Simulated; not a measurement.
Two states of NaFeF₃

```
CELL_PARAMETERS angstrom
3.11980 -0.00446 -0.00293
1.56716 -5.06711 -0.01625
0.00697 -0.02161 -7.42528
ATOMIC_POSITIONS crystal
Na 0.80177 0.52568 0.77935
Na 0.24784 0.48813 0.23515
Fe 0.01457 0.00982 0.98875
Fe 0.01867 0.01659 0.50203
F 0.12442 0.75757 0.72807
F 0.92253 0.14481 0.24789
F 0.58470 0.72468 0.04945
F 0.34053 0.29101 0.53997
F 0.29866 0.29571 0.92264
F 0.62477 0.74454 0.46421
```

Method: PBE, with U_eff = 6.28 eV on Fe d (all-electron-ortho-atomic projectors); PAW, plane waves to 420 eV, 6×4×3 (shifted by 0, 0.5, 0 steps) mesh, fermi-dirac occupations (width 0.1 eV), atoms fixed.

State A: Fe3 up, Fe4 up (collinear spin). State B: Fe3 up, Fe4 down (collinear spin).

Question: Which state is lower, and how do they differ?

Answer: They are level within 1 meV an atom.

| state | free energy (meV/atom) | largest moment in a small sphere (μB) | net moment (μB/cell) | gap on mesh (eV) | pressure (GPa) | largest force (eV/Å) |
| --- | --- | --- | --- | --- | --- | --- |
| A | 0.9 | 3.44 | 8.00 | 3.26 | 8.2 | 3.92 |
| B | 0.0 | 3.43 | 0.00 | 3.35 | 8.1 | 3.92 |

Origin: a strained cell with displaced atoms, so it need not be a known compound. Caveats: an odd or shifted mesh can miss the band edges, so this level's true gap may be smaller; atoms or cell far from equilibrium; gaps of Fe, Co and Ni magnets come out low on these datasets.

Of two timed runs behind this (inputs of 10 atoms), the shorter took 76 s of wall time and the longer 78 s, on 2 threads (processor not recorded). The program was a development build.
